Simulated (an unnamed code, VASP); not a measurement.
Given: the input of a run of VASP 6.6.1 on CuO.

Contents of INCAR:

```
SYSTEM = CuO
PREC = Accurate
ENCUT = 520
EDIFF = 1E-6
ISMEAR = -1
SIGMA = 0.05
LREAL = .False.
LASPH = .True.
NELM = 100
ALGO = Normal
ISIF = 2
LWAVE = .False.
LCHARG = .False.
GGA = PE
NBANDS = 16
```

Contents of KPOINTS:

```
regular mesh
0
Gamma
  10 10 10
  0 0 0
```

The input POSCAR:

```
CuO
1.0
    2.5694554113      0.0000000000      0.0000000000
    0.0000000000      2.5694554113      0.0000000000
    0.0000000000      0.0000000000      2.5694554113
Cu O
1 1
Direct
    0.0000000000      0.0000000000      0.0000000000
    0.5000000000      0.5000000000      0.5000000000
```

Potentials or basis: VASP PAW PBE potentials, release 64 (Cu, O).

Run with:

```sh
$ cat potpaw_PBE.64/Cu/POTCAR potpaw_PBE.64/O/POTCAR > POTCAR
$ mpirun -np 1 vasp_std > vasp.out
```

Task: Translate it to the unnamed code. Potentials there: all-electron LAPW, scalar-relativistic.

Result: As run (the cutoff follows the program's own potentials):

The input input.yaml:

```yaml
crystal:
  lattice:
    - [2.5694554113, 0.0, 0.0]
    - [0.0, 2.5694554113, 0.0]
    - [0.0, 0.0, 2.5694554113]
  atoms:
    - { symbol: Cu, position: [0.0, 0.0, 0.0] }
    - { symbol: O, position: [0.5, 0.5, 0.5] }
kpoints:
  mp_grid: { grid: [10, 10, 10] }
scf:
  occupations: { method: fermi_dirac, width: 0.05 }
hamiltonian:
  xc: pbe
  pseudopotentials: { kind: all_electron, lapw: { basis_error: 0.0005 } }
output:
  forces: true
  stress: true
  eigenvalues: true
```

Potentials or basis: all-electron LAPW, scalar-relativistic.

The run is started by

```bash
$ dft run input.yaml --threads 1 --pin off --max-ram 3072MiB --backend cpu --events-out ev --progress --plain --runs-dir out
```

Both were run:

|  | VASP | unnamed code | unnamed code less VASP |
| --- | --- | --- | --- |
| gap on the k mesh at the Fermi level (eV) | none | none | - |
| pressure (GPa) | 16.0 | 15.7 | -0.22 |

A gap of «none» marks a metal or a gap that the smearing closes. The unnamed code ran all-electron here, so the differences hold the error of VASP's frozen core and of both bases.

Caveats: an odd number of electrons without spin polarisation forces a metal; a magnetic or distorted state may lie lower; the run has no spin polarisation; semilocal functionals often make such compounds metallic where correlation or magnetic order opens a gap, which also shifts bond lengths; so large a pressure means that the cell lies far from this level's equilibrium, or that cutoff or potentials fall short (VASP).

Cost of the runs:

|  | VASP | unnamed code |
| --- | --- | --- |
| wall time | not given | 7.1 s |
| run on | 1 core | 1 thread |
| processor | Intel Xeon Platinum 8488C (Sapphire Rapids) | AMD EPYC 7R43 (Zen 3) |
| launch command | `mpirun -np 1 vasp_std > vasp.out` | `dft run input.yaml --threads 1 --pin off --max-ram 3072MiB --backend cpu --events-out ev --progress --plain --runs-dir out` |

Each time is that of a single run on a shared host, so it is rough. A time includes anything else that the run computed. The unnamed code was a development build. These times show the scale of the cost.
